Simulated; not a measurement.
Theory: DFT PBE, scalar-relativistic, plane waves, PAW. All cells share a 420 eV cutoff and Γ-centred k meshes spaced at most about 0.3 Å⁻¹ (about 0.25 or finer for metals, 2π included). No spin polarisation in the final relaxations.

All energies are static (0 K, no zero-point motion).

Compare these two cells of Mg₂ZnTe₃, each relaxed at this level.

A.

Space group I4/mmm (No. 139). a = 4.175 Å, b = 4.175 Å, c = 17.831 Å, α = 90.00°, β = 90.00°, γ = 90.00°
| atom | site | symmetry | x | y | z |
| --- | --- | --- | --- | --- | --- |
| Mg | 4e | 4mm | 0.5000 | 0.5000 | 0.1666 |
| Zn | 2a | 4/mmm | 0.0000 | 0.0000 | 0.0000 |
| Te | 4e | 4mm | 0.5000 | 0.5000 | 0.3355 |
| Te | 2b | 4/mmm | 0.5000 | 0.5000 | 0.0000 |

B.

Space group P6_3mc (No. 186). a = 4.516 Å, b = 4.516 Å, c = 22.307 Å, α = 90.00°, β = 90.00°, γ = 120.00°
```json
{"atom": "Mg", "site": "2b", "symmetry": "3m.", "x": "0.3333", "y": "0.6667", "z": "0.3374"}
{"atom": "Mg", "site": "2b", "symmetry": "3m.", "x": "0.3333", "y": "0.6667", "z": "0.6664"}
{"atom": "Zn", "site": "2b", "symmetry": "3m.", "x": "0.3333", "y": "0.6667", "z": "0.0019"}
{"atom": "Te", "site": "2b", "symmetry": "3m.", "x": "0.3333", "y": "0.6667", "z": "0.1222"}
{"atom": "Te", "site": "2b", "symmetry": "3m.", "x": "0.3333", "y": "0.6667", "z": "0.4643"}
{"atom": "Te", "site": "2b", "symmetry": "3m.", "x": "0.3333", "y": "0.6667", "z": "0.7927"}
```

Problem. Which would you expect to be lower, and how large is the difference?

Solution. B is lower, by 149 meV/atom. A has Mg and Zn ordered on rock salt sites, space group I4/mmm (No. 139), 25.9 Å³/atom and no gap on its mesh; B has Mg and Zn ordered on wurtzite sites, space group P6_3mc (No. 186), 32.8 Å³/atom and a gap of 1.41 eV. Counting Te atoms around Mg and Zn (those within 1.25 times the shortest such distance or 1.15 times the sum of covalent radii), A has Mg 6, Zn 6 and B has Mg 4, Zn 4. The lower one is the more open, so pressure narrows the difference. In A, Mg is surrounded by 6 Te at 2.95–3.01 Å; around Zn lie 6 Te at 2.93–2.95 Å; Te on a site of symmetry 4mm is surrounded by 1 Zn at 2.93 Å and 5 Mg at 2.95–3.01 Å; 1 more site not described. In B, around Mg on its first site lie 4 Te at 2.79–2.83 Å; Zn is surrounded by 4 Te at 2.68–2.74 Å; Te on its first site has 1 Zn at 2.68 Å and 3 Mg at 2.79 Å; 3 more sites not described. Both come from invented guesses.

These runs have no spin–orbit coupling, which can matter for Te. Kohn–Sham gaps at this level usually fall short of measured ones. The missing spin–orbit coupling can work the other way here. Cells relaxed within their symmetry can be saddle points.

Cost: of two of the runs behind this (PBE cell relaxation; inputs of 6 to 12 atoms), the shorter took 3.7 min of wall time and the longer 7.7 min, on one thread of Intel Xeon Platinum 8259CL (Skylake/Cascade Lake). Launch command: `dft run input.yaml --threads 1 --pin off --max-ram 2560MiB --backend cpu --events-out ev --progress --plain --runs-dir out`. The hosts were shared, so the times are rough. The program was a development build.
